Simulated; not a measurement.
# CrB: the effect of fixed moment

CrB:

```xyz
2
Lattice="0.0000 2.0797 2.0797 2.0797 0.0000 2.0797 2.0797 2.0797 0.0000" Properties=species:S:1:pos:R:3 pbc="T T T"
Cr    2.0797    2.0797    2.0797
B     0.0000    0.0000    0.0000
```

The cell was built by a generator and needn't be a form met in nature.

Alike in all runs:

| Property | Result |
| --- | --- |
| Program | unnamed code |
| Task | single point |
| Functional | PBE |
| Potentials or basis | built-in PAW |
| Cutoff | 420 eV (not typed: the program's choice for these potentials) |
| k mesh | 9 × 9 × 9 |
| Occupations | fermi-dirac, width 0.05 eV |

| fixed moment | spin | starting moments | energy over the lowest run (meV/atom) | pressure (GPa) |
| --- | --- | --- | --- | --- |
| 0 | collinear spin, program default start | - | 0.0 | 0.0 |
| 0.8 | collinear spin, ferromagnetic start | [0.8, 0.0] μB | 31.2 | 3.6 |
| 1.5 | collinear spin, ferromagnetic start | [1.5, 0.0] μB | 182.2 | 12.4 |
| 2.2 | collinear spin, ferromagnetic start | [2.2, 0.0] μB | ? | ? |
| 3 | collinear spin, ferromagnetic start | [3.0, 0.0] μB | 954.6 | 43.3 |
| 3.8 | collinear spin, ferromagnetic start | [3.8, 0.0] μB | 1618.1 | 66.3 |
| 4.5 | collinear spin, ferromagnetic start | [4.5, 0.0] μB | 2322.3 | 89.2 |
| 6 | collinear spin, ferromagnetic start | [6.0, 0.0] μB | 4427.8 | 138.6 |

**Question.** What does the run with fixed moment 2.2 give?

**Answer.** Energy over the lowest run 489.0 meV/atom; pressure 25.4 GPa.

Worked out: A parabola through the other rows of the energy over the lowest run, of slope 506 meV/atom per unit of fixed moment there, gives 449.3 meV/atom, against the run's 489.0. A parabola through the other rows of the pressure, of slope 19.4 GPa per unit of fixed moment there, gives 27.0 GPa, against the run's 25.4.

Caveats: the total moment is fixed, so each spin has its own Fermi level; the thresholds are loose for stress; a cell with one magnetic atom can't hold antiferromagnetic order, which such compounds often take (some runs); the pressure on the cell as given is tens of GPa (some runs).

Cost: 8 timed runs behind this (PBE single point; inputs of 2 atoms) took 0.95 to 1.8 s of wall time each (median 1.2 s), on 2 threads of Arm Neoverse V1. Launch command: `dft run input.yaml --threads 2 --pin off --max-ram 5632MiB --backend cpu --events-out ev --progress --plain --runs-dir out`. The hosts were shared, and the program was a development build.
